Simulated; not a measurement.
**LaN: a single-point run**

Wanted: a converged single-point run for LaN, and a check of what comes out. The structure is shown as the input types it.

Method: density functional or hybrid calculation with the settings of its input, plane waves.

3 further runs of the same task are left out: 2 for a known fault of the program, 1 that didn't finish.

## 1. The starting structure

Symmetry: Fm-3m, No. 225, cubic system. The conventional cell has a = 5.306 Å, b = 5.306 Å, c = 5.306 Å, α = 90.00°, β = 90.00°, γ = 90.00°. Around La (site symmetry m-3m) lie 6 N at 2.65 Å. N (site symmetry m-3m) is surrounded by 6 La at 2.65 Å.

As a file:

```cif
data_structure
_symmetry_space_group_name_H-M 'P 1'
_symmetry_Int_Tables_number 1
_cell_length_a 3.7516
_cell_length_b 3.7516
_cell_length_c 3.7516
_cell_angle_alpha 60.000
_cell_angle_beta 60.000
_cell_angle_gamma 60.000
_cell_volume 37.34
loop_
_atom_site_label
_atom_site_type_symbol
_atom_site_fract_x
_atom_site_fract_y
_atom_site_fract_z
_atom_site_occupancy
La1 La 0.00000 0.00000 0.00000 1
N1 N 0.50000 0.50000 0.50000 1
```

## 2. Running it

File input.yaml:

```yaml
crystal:
  lattice:
    - [0.0, 2.6527572768, 2.6527572768]
    - [2.6527572768, 0.0, 2.6527572768]
    - [2.6527572768, 2.6527572768, 0.0]
  atoms:
    - { symbol: La, position: [0.0, 0.0, 0.0] }
    - { symbol: "N", position: [0.5, 0.5, 0.5] }
kpoints:
  mp_grid: { grid: [4, 4, 4] }
hamiltonian:
  xc: hse06
scf:
  occupations: { method: gaussian, width: 1.5 }
  n_extra_bands: 4
output:
  forces: true
  stress: true
  eigenvalues: true
```

The run is started by

```
$ dft run input.yaml --threads 4 --pin off --max-ram 3686MiB --backend cpu --events-out ev --progress --plain --runs-dir out
```

**Question.** How will this run end, and is anything wrong with its input?

The program finished normally, with warnings (filled band counts differ across k points, orbital symmetrization skipped, stress exchange threshold loose). Its log warns: «output.stress: scf.convergence.dr2_threshold = 1e-7 eV (the SCF's general default) is looser than the 2e-10 eV advised for a printed stress (1e-10 eV for each atom of the ...»

The suspect setting: scf.occupations.width is 1.5. The width is far wider than usual, so occupations near the Fermi level are blurred and the entropy term grows.

To check: set scf.occupations.width to 0.2.

Of two timed runs behind this (inputs of 2 atoms), the shorter took 13 s of wall time and the longer 16 s, on 4 threads (processor not recorded). The program was a development build.
